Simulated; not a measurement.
Here is an unrelaxed guess for Mn₂PdCl.

```cif
data_structure
_symmetry_space_group_name_H-M 'P 1'
_symmetry_Int_Tables_number 1
_cell_length_a 4.2371
_cell_length_b 4.2371
_cell_length_c 4.5202
_cell_angle_alpha 90.000
_cell_angle_beta 90.000
_cell_angle_gamma 120.000
_cell_volume 70.28
loop_
_atom_site_label
_atom_site_type_symbol
_atom_site_fract_x
_atom_site_fract_y
_atom_site_fract_z
_atom_site_occupancy
Mn1 Mn 0.66667 0.33333 0.00000 1
Mn2 Mn 0.00000 0.00000 0.50000 1
Pd1 Pd 0.66667 0.33333 0.50000 1
Cl1 Cl 0.33333 0.66667 0.50000 1
```

Method: DFT PBE, scalar-relativistic, plane waves, PAW. Cutoff 420 eV; k points 6×6×4 on the computed 4-atom cell (Γ-centred); Gaussian smearing, width 0.10 eV; collinear spin from starting moments 4.0 4.0 0.0 0.0 μB.

Energies over the elements count from the elements' standard structures at the same level (Cl₂ as a molecule), with no fitted energy shifts.

Question: Estimate its pressure, forces and energy as it stands.

Answer: The pressure is 26.7 GPa (the mean over three directions, positive in compression), the largest force is 0.00 eV/Å (symmetry fixes the atoms), and the energy is +1.01 eV/atom against the elements. The shortest distance is 2.26 Å.

Question: Is it a good guess?

Answer: A rough one: relaxing gains about 0.42 eV/atom (the start's value is from the coarse mesh, so the gain is rough) in 12 ionic steps and ends at +0.59 eV/atom on the finer mesh. The symmetry stays P-6m2 (No. 187). The volume per atom grows by 35.5 %, from 17.6 to 23.8 Å³. The shortest distance goes from 2.26 Å (Mn–Pd) to 2.53 Å (Mn–Pd). Conventional cell: a = 4.658 Å, c = 5.066 Å. Around Mn on its first site lie 2 Pd at 2.53 Å; around Pd lie 2 Mn at 2.53 Å, 3 Mn at 2.69 Å and 3 Cl at 2.69 Å; Cl has 3 Pd at 2.69 Å and 3 Mn at 2.69 Å; 1 more site not described.

The last run used collinear spin, a 12×12×10 mesh (in the run's order of axes) for its 4-atom cell and Gaussian smearing of 0.10 eV. No Hubbard U is applied to the 3d shell of Mn. Another magnetic order may lie lower. The relaxation can't lower the symmetry of the start, and the grade says only how near the guess is to its own end. A structure relaxed within its symmetry needn't be a true minimum. Another cell of Mn2PdCl relaxed alike, in P4mm, lies 0.64 eV/atom lower, so this cell isn't the stable form at this level.

Wall-clock times with 4 atoms in the input, where recorded: PBE single point, 8.9 s; PBE cell relaxation (3 runs), 52 s to 14 min each. They ran on one thread of Intel Xeon 6975P-C (Granite Rapids). Launch command: `dft run input.yaml --threads 1 --pin off --max-ram 2560MiB --backend cpu --events-out ev --progress --plain --runs-dir out`. Each time covers all that its run computed. The hosts were shared, and the program was a development build.
